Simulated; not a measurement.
Crystal: ZrAs.

```
Zr As
1.0
     2.94855    0.00000    0.00000
    -1.47428    2.55352    0.00000
     0.00000    0.00000    5.81008
Zr As
1 1
Direct
  0.00000 0.00000 0.38863
  0.00000 0.00000 0.98608
```

The cell was built by a generator and needn't be a form met in nature.

* Program: an electronic-structure code
* Task: relaxation of cell and atoms
* Functional: RPBE
* Dispersion: D3(BJ)
* Potentials or basis: built-in PAW
* Cutoff: 420 eV (not typed: the program's choice for these potentials)
* k mesh: 10 × 10 × 5
* Occupations: fermi-dirac, width 0.05 eV
* Spin: no spin polarisation

At the start: volume 21.87 Å³/atom.

Q: How do energy, volume and symmetry change on relaxing?

A: It ends after 7 steps and the volume is 16.83 Å³/atom (-23.1 %); space group P6/mmm (No. 191, to 0.05 Å).

The path:
| step | energy change (eV) | largest force (eV/Å) | volume (Å³) |
| --- | --- | --- | --- |
| 1 | 0.0000 | 4.5585 | 43.75 |
| 2 | -1.3628 | 1.4104 | 39.05 |
| 3 | -1.7990 | 0.1021 | 35.88 |
| 4 | -1.8573 | 0.0131 | 33.59 |
| 5 | -1.8575 | 0.0002 | 33.65 |
| 6 | -1.8575 | 0.0000 | 33.66 |
| 7 | -1.8564 | 0.0000 | 33.66 |

Final structure:
```cif
data_structure
_symmetry_space_group_name_H-M 'P 1'
_symmetry_Int_Tables_number 1
_cell_length_a 2.7505
_cell_length_b 2.7505
_cell_length_c 5.1376
_cell_angle_alpha 90.000
_cell_angle_beta 90.000
_cell_angle_gamma 120.000
_cell_volume 33.66
loop_
_atom_site_label
_atom_site_type_symbol
_atom_site_fract_x
_atom_site_fract_y
_atom_site_fract_z
_atom_site_occupancy
Zr1 Zr 0.00000 0.00000 0.43736 1
As1 As 0.00000 0.00000 0.93736 1
```

Caveat: the volume moved by over 15 %; the plane-wave basis is chosen anew once the cell has moved, so the energies of steps on either side of that aren't comparable; the PAW data sets come from PBE, with cores solved anew for the run's functional, which leaves a small shift of forces and pressure.

Time and hardware: the RPBE+D3(BJ) cell relaxation behind this (2 atoms in its input) took 14 s on 2 threads of Intel Xeon Platinum 8259CL (Skylake/Cascade Lake), with a peak memory of 0.44 GiB. The command was `dft run input.yaml --threads 2 --pin off --max-ram 5632MiB --backend cpu --events-out ev --progress --plain --runs-dir out`. The host was shared, so the time is rough. The program was a development build.
